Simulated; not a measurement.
Input

```yaml
crystal:
  lattice:
    - [-1.4396587882, 1.4396587882, 1.4396587882]
    - [1.4396587882, -1.4396587882, 1.4396587882]
    - [1.4396587882, 1.4396587882, -1.4396587882]
  atoms:
    - { symbol: Cr, position: [0.0, 0.0, 0.0] }
hamiltonian:
  xc: blyp
  pseudopotentials:
    kind: paw
    paw:
      Cr: "pseudopotentials/Cr.paw"
basis:
  ecutwfc: 420
  fft_grid_basis: typed
kpoints:
  mp_grid: { grid: [8, 8, 8], shift: [0, 0, 0] }
magnetization:
  spin_polarized: false
scf:
  occupations: { method: fermi_dirac, width: 0.1 }
```

Output

```
Engine: dft, aarch64-unknown-linux-gnu
Pseudopotentials: kind: paw
Pseudopotential: Cr, paw, valence charge 14, recommended cutoff 420 eV (normal) 
Functional definition: BLYP
  parameter beta = 0.0042
  parameter a = 0.04918
  parameter b = 0.132
  parameter c = 0.2533
  parameter d = 0.349
  exchange = b88_x(beta = beta)
  correlation = lyp_c(a = a, b = b, c = c, d = d)
Crystal: 1 atoms, lattice volume = 11.935 Å³
Basis set: ecut = 420 eV, 225 PW (Γ), exchange–correlation on 36×36×36 points (8 copies of the dense FFT grid, shifted against one another)
Bands: 11, of which v1, the nominal top of the filled ones, is band 7 counted from 1 (6 counted from 0)
Symmetry: 48 space group operations
Space group: Im-3m (ITA 229), of the structure as read, at distance tolerance 2.3e-5 Å
k-points: 29 of 512
Non-local potential: Cr, projectors of the file, l = 0: 3, l = 1: 2, l = 2: 3, l = 3: 1
PAW form: soft (Blöchl's): semilocal exchange-correlation on the pseudo side does not see the compensation charge
PAW frozen core: Cr, regenerated for the run's functional, and the local potential with it (the file was generated under x = pbe(κ = 0.804, μ = 0.2195149727645171), c = pbe(β = 0.06672455060314922))
PAW one-centre angular grid: Cr, 590 points (default); XC on 64 Gauss nodes
Initial density: superposition of atomic densities (neutral atoms: chi_scale 0, normalization atom), corrected by the library's trained network
Initial wavefunctions: pseudopotential atomic-orbital guess
Functional: x = b88, c = lyp
SCF iter   1: F=—  HF=-3384.592900 eV  |F-HF|=—  |Δ(HF+E_count)|=         —  Δρ=2.53e-2  dr2=6.27e-2  ethr=1.77e-3  ⟨swp⟩=3.8  Hψ=1541  notcnv=0
SCF iter   2: F=—  HF=-3384.585476 eV  |F-HF|=—  |Δ(HF+E_count)|=   7.42e-3  Δρ=1.69e-2  dr2=2.21e-2  ethr=4.48e-4  ⟨swp⟩=2.9  Hψ=844  notcnv=0
SCF iter   3: F=—  HF=-3384.578308 eV  |F-HF|=—  |Δ(HF+E_count)|=   7.17e-3  Δρ=2.23e-3  dr2=2.79e-4  ethr=1.58e-4  ⟨swp⟩=2.7  Hψ=595  notcnv=0
SCF iter   4: F=—  HF=-3384.578498 eV  |F-HF|=—  |Δ(HF+E_count)|=   1.90e-4  Δρ=3.42e-4  dr2=9.82e-6  ethr=1.99e-6  ⟨swp⟩=2.0  Hψ=522  notcnv=0
SCF iter   5: F=—  HF=-3384.578497 eV  |F-HF|=—  |Δ(HF+E_count)|=   8.71e-7  Δρ=2.93e-5  dr2=3.38e-8  ethr=7.01e-8  ⟨swp⟩=2.4  Hψ=429  notcnv=0
SCF iter   6: F=-3384.578497 eV  HF=-3384.578497 eV  |F-HF|=3.59e-11  |Δ(HF+E_count)|=   2.94e-8  Δρ=1.75e-6  dr2=1.91e-10  ethr=2.41e-10  ⟨swp⟩=1.0  Hψ=871  notcnv=0
SCF 1 converged in 6 iterations: F = -3384.578497 eV  dr2 = 1.91e-10
SCF converged after 6 iterations
Free energy (F): -3384.578497 eV
Harris-Foulkes:  -3384.578497 eV  (|F-HF|=3.59e-11)
Internal energy: -3384.555255 eV  (E = F + TS)
E sigma→0 (E₀):  -3384.566876 eV
Entropy (-TS):   -0.023242 eV (-23.242 meV/atom)
Fermi energy:    19.053976 eV
--- Per-component energies (eV) ---
  E_band       = -146.930907
  E_kinetic    = 343.239811
  E_local      = -1207.157041  (includes V_loc(G=0)·N_el)
  E_nonlocal   = 78.547576
  E_hartree    = 526.444089
  E_xc         = -138.057193
  E_vxc        = -175.700073  (∫ρ·V_xc dr)
  E_paw        = -1203.984546  (= ΣΔE_a)
  E_vpaw       = -238.750343  (= ΣTr[D̂ρ^β])
  E_aug_tail   = 0.000376  (compensation charges beyond the density's cutoff)
  E_ewald      = -1783.603118
  E_core_change = 0.014790  (= ΣΔE_core)
  E_smearing   = -0.023242  (= −TS)
  E_closure    = 0.000000  (closes the sum)
  Σ components = -3384.578497   (vs F -3384.578497, Δ=0.00e0)
```

Time and hardware: the run behind this took 0.46 s (wall time) on 4 threads (processor not recorded). The program was a development build.
